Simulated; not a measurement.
AlAs (zincblende), relaxed with r2SCAN: the symmetry is F-43m (No. 216, cubic); a = 5.678 Å in the conventional setting, 22.88 Å³ an atom. Around Al lie 4 As at 2.46 Å; around As lie 4 Al at 2.46 Å. It was then strained (epitaxial in the plane normal to [111]), atoms relaxed again within the symmetry left. Unstrained, HSE06 gives 2.093 eV (Γ → X, 6×6×6 mesh), and the band edges keep their places in every row. The normal direction was relaxed to zero stress. Only one sign of strain is shown, since it lowers the symmetry, and equivalent edge states can then move with another slope on the other side. Stress is positive in compression. Calculated for a static, non-magnetic cell.

Axes as in this cell:
```
Al As
1.0
     0.00000    2.83892    2.83892
     2.83892    0.00000    2.83892
     2.83892    2.83892    0.00000
Al As
1 1
Direct
  0.00000 0.00000 0.00000
  0.25000 0.25000 0.25000
```

```csv
strain (%),ε,"ΔE_g, HSE06 (eV)","Δin-plane stress (σ_xx − σ_xy), r2SCAN (GPa)"
-4.0,-0.0400,-0.433,+7.81
-3.0,-0.0300,-0.292,+5.70
-1.0,-0.0100,-0.076,+1.78
-0.49,-0.0049,-0.035,+0.86
```

(1) Fit ΔE_g = a x + b x² to these rows by least squares, with x = ε.

(2) Fit the change of in-plane stress (σ_xx − σ_xy) in the same way.

(3) Predict the withheld row at -2.0 % (x = -0.0200).

## Answers

(1) The normal equations take Σx² = 2.624e-03, Σx³ = -9.212e-05, Σx⁴ = 3.381e-06, ΣxΔE = 2.701e-02 and Σx²ΔE = -9.640e-04, and give a = +6.52 eV, b = -107.6 eV; the largest residual is 0.000 eV.

(2) Δin-plane stress (σ_xx − σ_xy) = -173.1 x + (557) x² GPa. The slope, 173 GPa, is the biaxial modulus of the film.

(3) ΔE_g ≈ +6.52 × (-0.0200) + (-107.6) × (-0.0200)² = -0.173 eV, and Δin-plane stress (σ_xx − σ_xy) ≈ +3.68 GPa. The runs give -0.173 eV and +3.69 GPa, off by 0.000 eV and +0.01 GPa.

The runs are scalar-relativistic, without spin-orbit coupling.

Wall time of the runs with 2 atoms in the input: r2SCAN single point (6 runs), 2.2 to 14 s each on 2 to 4 threads; HSE06 single point (6 runs), 19 s to 3.4 min each on 2 to 4 threads, plus one NVIDIA H100 GPU for 3 of the runs. They ran on 2 to 4 threads of AMD EPYC 7R13 (Zen 3) or Intel Xeon Platinum 8559C (Emerald Rapids), where recorded, plus one NVIDIA H100 GPU for 3 of the runs. Each time covers all that its run computed. Some hosts were shared, and the program was a development build.
